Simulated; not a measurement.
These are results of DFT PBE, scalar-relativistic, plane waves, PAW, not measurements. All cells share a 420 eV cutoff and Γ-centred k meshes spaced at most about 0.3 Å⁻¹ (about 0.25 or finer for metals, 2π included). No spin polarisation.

Each guess is relaxed in cell and atoms at zero pressure, on a coarse mesh first where it starts far from rest and then on a converged one. The steps can't lower the symmetry of the start, but it can rise. Energies are static (0 K, no zero-point motion).

Two unrelaxed guesses for HfHBr₃:

Guess 1.

```cif
data_structure
_symmetry_space_group_name_H-M 'R3m:H'
_symmetry_Int_Tables_number 160
_cell_length_a 6.5824
_cell_length_b 6.5824
_cell_length_c 10.5450
_cell_angle_alpha 90.000
_cell_angle_beta 90.000
_cell_angle_gamma 120.000
_cell_volume 395.68
loop_
_atom_site_label
_atom_site_type_symbol
_atom_site_symmetry_multiplicity
_atom_site_Wyckoff_symbol
_atom_site_fract_x
_atom_site_fract_y
_atom_site_fract_z
_atom_site_occupancy
Hf1 Hf 3 a 0.33333 0.66667 0.66730 1
H1 H 3 a 0.33333 0.66667 0.10121 1
Br1 Br 9 b 0.46705 0.53295 0.09961 1
```

Guess 2.

```cif
data_structure
_symmetry_space_group_name_H-M 'Pm-3m'
_symmetry_Int_Tables_number 221
_cell_length_a 4.9730
_cell_length_b 4.9730
_cell_length_c 4.9730
_cell_angle_alpha 90.000
_cell_angle_beta 90.000
_cell_angle_gamma 90.000
_cell_volume 122.99
loop_
_atom_site_label
_atom_site_type_symbol
_atom_site_symmetry_multiplicity
_atom_site_Wyckoff_symbol
_atom_site_fract_x
_atom_site_fract_y
_atom_site_fract_z
_atom_site_occupancy
Hf1 Hf 1 b 0.50000 0.50000 0.50000 1
H1 H 1 a 0.00000 0.00000 0.00000 1
Br1 Br 3 c 0.00000 0.50000 0.50000 1
```

Question: Which guess leads to the lower structure, and by how much?

Answer: Guess 1 ends lower, by 0.64 eV/atom. Guess 1: R3m at 26.4 Å³/atom → R3m at 64.2 Å³/atom; Guess 2: Pm-3m at 24.6 Å³/atom → Pm-3m (cubic perovskite type) at 28.7 Å³/atom. Counting Br or H atoms around Hf (for each partner element, those within 1.25 times its shortest distance or 1.15 times the sum of covalent radii, where it is the nearest in units of that sum or under 1.3), the end of guess 1 has Hf 4 and the end of guess 2 has Hf 6. End of guess 1. Conventional cell: a = 8.845 Å, c = 14.215 Å. Hf has 1 H at 1.82 Å and 3 Br at 2.46 Å; around H lies 1 Hf at 1.82 Å; Br has 1 Hf at 2.46 Å. End of guess 2. Conventional cell: a = 5.238 Å. Hf has 6 Br at 2.62 Å; H is surrounded by 12 Br at 3.70 Å (long against the sum of covalent radii); around Br lie 2 Hf at 2.62 Å, 4 H at 3.70 Å and 8 Br at 3.70 Å.

Ends held by symmetry can be saddle points. No dispersion correction is applied, so the spacing and binding between layers, chains or molecules are poorly described (R3m), and this can change margins and order among such cells. Spin–orbit coupling, which can matter for Hf, is left out. H stands nearly free of neighbours here, and without spin polarisation the energy of such atoms comes out too high. With hydrogen, zero-point motion can shift such differences by 10 meV/atom or more.
